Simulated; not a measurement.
Cu Kα1 powder pattern (kinematic, no thermal factors).
```json
{"2θ (°)": "18.28", "relative intensity": "89"}
{"2θ (°)": "22.92", "relative intensity": "3"}
{"2θ (°)": "24.71", "relative intensity": "100"}
{"2θ (°)": "29.48", "relative intensity": "11"}
{"2θ (°)": "32.64", "relative intensity": "32"}
{"2θ (°)": "33.96", "relative intensity": "23"}
{"2θ (°)": "36.15", "relative intensity": "58"}
{"2θ (°)": "37.05", "relative intensity": "11"}
{"2θ (°)": "37.66", "relative intensity": "32"}
{"2θ (°)": "43.24", "relative intensity": "6"}
{"2θ (°)": "44.02", "relative intensity": "8"}
{"2θ (°)": "46.83", "relative intensity": "19"}
{"2θ (°)": "47.81", "relative intensity": "3"}
{"2θ (°)": "50.19", "relative intensity": "10"}
{"2θ (°)": "50.68", "relative intensity": "24"}
{"2θ (°)": "52.73", "relative intensity": "20"}
{"2θ (°)": "52.76", "relative intensity": "1"}
{"2θ (°)": "53.66", "relative intensity": "26"}
{"2θ (°)": "56.31", "relative intensity": "4"}
{"2θ (°)": "56.92", "relative intensity": "4"}
{"2θ (°)": "58.22", "relative intensity": "2"}
{"2θ (°)": "60.55", "relative intensity": "26"}
{"2θ (°)": "61.17", "relative intensity": "11"}
{"2θ (°)": "62.17", "relative intensity": "2"}
{"2θ (°)": "66.21", "relative intensity": "4"}
{"2θ (°)": "67.18", "relative intensity": "6"}
{"2θ (°)": "68.39", "relative intensity": "6"}
{"2θ (°)": "71.47", "relative intensity": "8"}
{"2θ (°)": "72.38", "relative intensity": "6"}
{"2θ (°)": "73.16", "relative intensity": "15"}
{"2θ (°)": "73.93", "relative intensity": "5"}
{"2θ (°)": "76.71", "relative intensity": "7"}
{"2θ (°)": "77.07", "relative intensity": "2"}
{"2θ (°)": "77.85", "relative intensity": "5"}
{"2θ (°)": "78.59", "relative intensity": "4"}
{"2θ (°)": "78.91", "relative intensity": "2"}
{"2θ (°)": "79.87", "relative intensity": "6"}
{"2θ (°)": "80.42", "relative intensity": "5"}
{"2θ (°)": "80.80", "relative intensity": "8"}
{"2θ (°)": "81.32", "relative intensity": "2"}
{"2θ (°)": "84.44", "relative intensity": "2"}
{"2θ (°)": "84.98", "relative intensity": "1"}
{"2θ (°)": "88.02", "relative intensity": "4"}
{"2θ (°)": "89.51", "relative intensity": "5"}
```

The pattern is computed from a structure relaxed with DFT PBE, scalar-relativistic, plane waves, PAW. Collinear spin, ending at 2.9 μB a primitive cell. Its elements are Br, F, Ta.

Problem. Give the structure.

Solution. TaBrF₄.
Space group P4/mmm (No. 123). a = 3.877 Å, b = 3.877 Å, c = 9.698 Å, α = 90.00°, β = 90.00°, γ = 90.00°
```
atom  site  symmetry       x       y       z
  Ta    1d     4/mmm  0.5000  0.5000  0.5000
  Br    1a     4/mmm  0.0000  0.0000  0.0000
   F    2f      mmm. 0.5000  0.0000  0.0000
   F    2g       4mm  0.0000  0.0000  0.3785
```

A pattern alone doesn't exclude other cells with like lines; this is the one computed.

Another cell of TaBrF4 relaxed alike, in P4/mmm, lies 2.34 eV/atom lower, so this cell isn't the stable form at this level.

It was reached by relaxing an invented guess, and it needn't be the stable form of this composition. No dispersion correction is applied, so the spacing between layers, chains or molecules is poorly fixed.

Time and hardware: 3 of the runs behind this (inputs of 6 atoms) took 2.1 to 10 min of wall time each, on one thread of Intel Xeon Platinum 8488C (Sapphire Rapids). Launch command: `dft run input.yaml --threads 1 --pin off --max-ram 2560MiB --backend cpu --events-out ev --progress --plain --runs-dir out`. The hosts were shared, so the times are rough. The program was a development build.
